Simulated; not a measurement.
ZnSe, settings compared

The command:

```bash
dft run input.yaml --threads 1 --pin off --max-ram 2560MiB --backend cpu --events-out ev --progress --plain --runs-dir out
```

The input file (plane waves):

```yaml
crystal:
  lattice:
    - [0.0, 2.644008, 2.644008]
    - [2.644008, 0.0, 2.644008]
    - [2.644008, 2.644008, 0.0]
  atoms:
    - { symbol: Se, position: [0.5, 0.5, 0.5] }
    - { symbol: Zn, position: [0.0, 0.0, 0.0] }
  symmetry: { tolerance: 0.0003 }
kpoints:
  mp_grid: { grid: [6, 6, 6], shift: [0, 0, 0] }
magnetization:
  spin_polarized: false
scf:
  occupations: { method: fermi_dirac }
hamiltonian:
  pseudopotentials: { kind: paw }
  xc: r2scan
basis:
  ecutwfc: 500
output:
  forces: true
  stress: true
  eigenvalues: true
```

Origin of the cell: a known structure type with other elements, at an estimated volume, so it need not be a known compound.

The smearing width isn't typed, so it takes its default of 0.1 eV.

Output of this run (shortened):

```
SCF iter   1: F=—  HF=-8804.859386 eV  Δρ=1.79e-2  dr2=6.09e-2  dr2_τ=5.42e-3
SCF iter   2: F=—  HF=-8804.862387 eV  Δρ=2.99e-3  dr2=4.33e-3  dr2_τ=2.67e-4
SCF iter   3: F=—  HF=-8804.860612 eV  Δρ=3.74e-3  dr2=2.28e-3  dr2_τ=2.78e-5
SCF iter   4: F=—  HF=-8804.860561 eV  Δρ=1.53e-3  dr2=4.95e-4  dr2_τ=6.57e-6
SCF iter   5: F=—  HF=-8804.860521 eV  Δρ=3.21e-4  dr2=1.83e-5  dr2_τ=1.19e-7
SCF iter   6: F=—  HF=-8804.860521 eV  Δρ=4.92e-5  dr2=4.20e-7  dr2_τ=3.10e-9
SCF iter   7: F=-8804.860522 eV  HF=-8804.860522 eV  Δρ=3.33e-6  dr2=2.07e-9  dr2_τ=2.31e-11
SCF 1 converged in 7 iterations: F = -8804.860522 eV  dr2 = 2.07e-9
SCF converged after 7 iterations
Free energy (F): -8804.860522 eV
Harris-Foulkes:  -8804.860522 eV  (|F-HF|=3.41e-9)
Internal energy: -8804.851311 eV  (E = F + TS)
E sigma→0 (E₀):  -8804.855916 eV
Entropy (-TS):   -0.009210 eV (-4.605 meV/atom)
Fermi energy:    9.818494 eV
--- Per-component energies (eV) ---
  E_band       = -320.266535
  E_kinetic    = 250.467248
  E_local      = -3786.762200  (includes V_loc(G=0)·N_el)
  E_nonlocal   = 24.846522
  E_hartree    = 1774.952135
  E_xc         = -222.171736
  E_vxc        = -158.822328  (∫ρ·V_xc dr)
  E_paw        = -3777.509483  (= ΣΔE_a)
  E_vpaw       = -207.659775  (= ΣTr[D̂ρ^β])
  E_aug_tail   = -0.000251  (compensation charges beyond the density's cutoff)
  E_vtau       = 7.761788  (kinetic-family band-sum trace: ∫τ·v_τ [+ j·A + Jᵃ·Aᵃ] dr)
  E_ewald      = -3066.726158
  E_core_change = -1.947389  (= ΣΔE_core)
  E_smearing   = -0.009210  (= −TS)
  Σ components = -8804.860522   (vs F -8804.860522, Δ=0.00e0)
--- Forces (eV/Å), atoms counted from 1 ---
  atom   1  Se     0.000000     0.000000     0.000000
  atom   2  Zn    -0.000000     0.000000     0.000000
  max |Σ_I F_I| component: 0.0 eV/Å
--- Stress (GPa, compression-positive) ---
        1.447051      -0.000000       0.000000
        0.000000       1.447051       0.000000
       -0.000000       0.000000       1.447051
  P = ⅓ Tr σ = 1.4471 GPa (14.471 kbar)
```

The same input was run again with these changes:

1. `kpoints.mp_grid.grid` [6, 6, 6] → [2, 2, 2]
2. `crystal.symmetry` { tolerance: 0.0003 } → { detect: false }; `hamiltonian.dispersion` default → d4
3. `kpoints.mp_grid.grid` [6, 6, 6] → [8, 8, 8]
4. `hamiltonian.hubbard` default → { sites: [{ species: Zn, l: p, u_eff: -5.0 }] }; `scf.max_iter` default → 50

```tsv
run	end	SCF iterations	P (GPa)	max force component (eV/Å)	moment (μB)	ΔE(σ→0) (meV/atom)
base	converged	7	1.45	0.000	–	0
1	converged	7	11.22	0.000	–	1027.27
2	converged	7	0.35	0.000	–	–
3	converged	7	1.36	0.000	–	-0.83
4	converged	9	-0.97	0.000	–	–
```

Energies are compared only where functional, datasets, charge and starting cell are the same.

Not properties of the system: run 1 (too coarse or loose: `kpoints.mp_grid.grid` = [2, 2, 2]), run 4 (a negative U).

Caveats of the base run: the k mesh is coarse if the cell is a metal.

The base run ran for 2.6 s on 1 thread of Arm Neoverse V1, with other jobs on the host, peak memory 0.4 GiB, from the program's own first density.
